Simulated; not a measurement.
# CsH (zincblende type): the cost of one run

Program: an electronic-structure code. Level of theory: DFT, PBE, PAW with the program's default frozen-core files, scalar-relativistic. These are calculated values, not measurements.

2 further runs of the same task are left out: 1 that didn't finish, 1 set aside as unsound or not needed.

### Step 1. Starting point

Symmetry: F-43m, No. 216, cubic system. The conventional cell has a = 7.000 Å, b = 7.000 Å, c = 7.000 Å, α = 90.00°, β = 90.00°, γ = 90.00°. Around Cs (site symmetry -43m) lie 4 H at 3.03 Å. H (site symmetry -43m) is surrounded by 4 Cs at 3.03 Å.

Structure file:

```cif
data_structure
_symmetry_space_group_name_H-M 'P 1'
_symmetry_Int_Tables_number 1
_cell_length_a 4.9494
_cell_length_b 4.9494
_cell_length_c 4.9494
_cell_angle_alpha 60.000
_cell_angle_beta 60.000
_cell_angle_gamma 60.000
_cell_volume 85.73
loop_
_atom_site_label
_atom_site_type_symbol
_atom_site_fract_x
_atom_site_fract_y
_atom_site_fract_z
_atom_site_occupancy
Cs1 Cs 0.00000 0.00000 0.00000 1
H1 H 0.25000 0.25000 0.25000 1
```

The structure (zincblende type) was typed from a prototype and relaxed by PAW; whether it is the ground state wasn't tested.

Atoms are numbered in the order of the input: Cs1, H2.

### Step 2. With PAW files, cutoff 150 eV

input.yaml reads:

```yaml
crystal:
  lattice:
    - [0.0, 3.49978077, 3.49978077]
    - [3.49978077, 0.0, 3.49978077]
    - [3.49978077, 3.49978077, 0.0]
  atoms:
    - { symbol: Cs, position: [0.0, 0.0, 0.0] }
    - { symbol: H, position: [0.25, 0.25, 0.25] }
kpoints:
  mp_grid: { grid: [11, 11, 11] }
scf:
  occupations: { method: fermi_dirac, width: 0.05 }
hamiltonian:
  xc: pbe
  pseudopotentials: { kind: paw }
output:
  forces: true
  stress: true
  eigenvalues: true
  efg: { contact_densities: true }
  write_density: true
  write_potential: true
  elf: true
  volumetric_format: npy
basis:
  ecutwfc: 150
```

Started as:

```console
> dft run input.yaml --threads 1 --pin off --max-ram 2048MiB --backend cpu --events-out ev --progress --plain --runs-dir out
```

**Question.** How long does this run take on 1 thread of Intel Xeon 6975P-C (Granite Rapids), shared host?

About 1.8 s.
